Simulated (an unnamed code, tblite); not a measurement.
CsCl: GFN2-xTB, run from Python

These are simulated results from tblite 0.8.0, not measurements. The cell was built from a prototype and was relaxed with r2SCAN in plane waves (unnamed code). Not every such cell is a known phase. All runs are without spin polarisation.

The symmetry is P6_3/mmc (No. 194, hexagonal); a = 4.817 Å, c = 8.514 Å in the conventional setting, 42.77 Å³ an atom. Cs has 6 Cl at 3.50 Å; Cl has 6 Cs at 3.50 Å.

tblite solves periodic systems at the zone centre alone, so the script builds a cluster of 2×2×1 conventional cells (16 atoms), which folds in a coarse mesh of k points.

The script, run.py:

```python
import json
from ase import Atoms
from ase.build import make_supercell
from ase.units import Bohr, GPa, Hartree
from tblite.interface import Calculator

atoms = Atoms(['Cs', 'Cs', 'Cl', 'Cl'],
              cell=[[4.81685679, 0.0, 0.0], [-2.40842839, 4.17152034, 0.0], [0.0, 0.0, 8.51361066]],
              scaled_positions=[[0.0, 0.0, 0.0], [0.0, 0.0, 0.5], [0.333333333, 0.666666667, 0.25], [0.666666667, 0.333333333, 0.75]],
              pbc=True)
cluster = make_supercell(atoms, [[2, 0, 0], [0, 2, 0], [0, 0, 1]])
calc = Calculator('GFN2-xTB', cluster.numbers, cluster.positions / Bohr, lattice=cluster.cell[:] / Bohr, periodic=cluster.pbc)
calc.set('temperature', 0.02 / Hartree)
calc.set('max-iter', 150)
res = calc.singlepoint()
levels = res.get('orbital-energies') * Hartree
nv = round(res.get('orbital-occupations').sum() / 2)
cells = len(cluster) // len(atoms)
out = {'energy_per_cell': res.get('energy') * Hartree / cells, 'homo': levels[nv - 1], 'lumo': levels[nv],
       'stress': (-res.get('virial') * Hartree / cluster.get_volume() / GPa).tolist(), 'charges': res.get('charges')[:len(atoms)].tolist(), 'electrons': 2 * nv / cells}
json.dump(out, open('results.json', 'w'))
for key, value in out.items():
    print(key, value)
```

Command: `python run.py`.

What it printed:

```
------------------------------------------------------------
  cycle        total energy    energy error   density error
------------------------------------------------------------
      1     -38.40788465247  -3.8421931E+01   3.2473862E-01
      2     -38.54350795576  -1.3562330E-01   1.9090604E-01
      3     -38.62479435229  -8.1286397E-02   6.9606079E-02
      4     -38.64375278939  -1.8958437E-02   8.0351870E-02
      5     -38.68386760037  -4.0114811E-02   4.8400932E-03
      6     -38.68300605668   8.6154369E-04   1.0391925E-02
      7     -38.68384154761  -8.3549093E-04   2.4645773E-03
      8     -38.68386905365  -2.7506040E-05   4.4992487E-04
      9     -38.68387023019  -1.1765396E-06   7.2063202E-06
     10     -38.68387023051  -3.1885605E-10   3.7290761E-06
------------------------------------------------------------

energy_per_cell -263.1604314397198
homo -12.29841100200871
lumo -7.428036739819305
stress [[0.6451783813168794, -0.00037717248620235453, -6.127785388566473e-06], [-0.00037717248620235415, 0.644743001897492, -7.364720039116444e-06], [-6.127785388571987e-06, -7.3647200391350945e-06, 2.990042014139356]]
charges [0.6878392654797436, 0.6878433701078126, -0.6878509008188157, -0.6878472623036596]
electrons 16.0
```

The cycle table is in hartree for the whole cluster, and the lines after it are in eV (the energy for one cell). The printed stress is in GPa and positive in compression, and the pressure is its mean diagonal.

GFN2-xTB gives a gap of 4.87 eV. On the same cell, plane-wave PBE (unnamed code, 6×6×4 k points and the special points) gives a gap of 4.85 eV and r2SCAN a gap of 5.42 eV; on shared hosts these took about 6.1 and 14 core-seconds on the 4-atom cell. Spin-orbit coupling, left out in all these runs, can cut or reorder the gap by tenths of an eV, up to about 1 eV with Pb or Bi. xTB was fitted to molecules, so gaps, charges and pressures of solids can be far off, and the gap also depends on the size of the cluster.

The same script was run on cells scaled at fixed shape and fractional coordinates:

```tsv
volume (Å³/atom)	energy (meV/atom)	pressure (GPa, positive in compression)	gap (eV)
37.64	61.2	2.43	5.79
40.20	26.6	1.89	5.31
42.77	0.0	1.43	4.87
45.33	-19.8	1.04	4.47
47.90	-34.0	0.70	4.11
```

The minimum lies beyond the largest of these volumes.

xTB was fitted mostly to molecules, and a small cluster samples few k points, so gaps, pressures and kinks along a curve can be far from a solid's.

Spin-orbit coupling is left out.
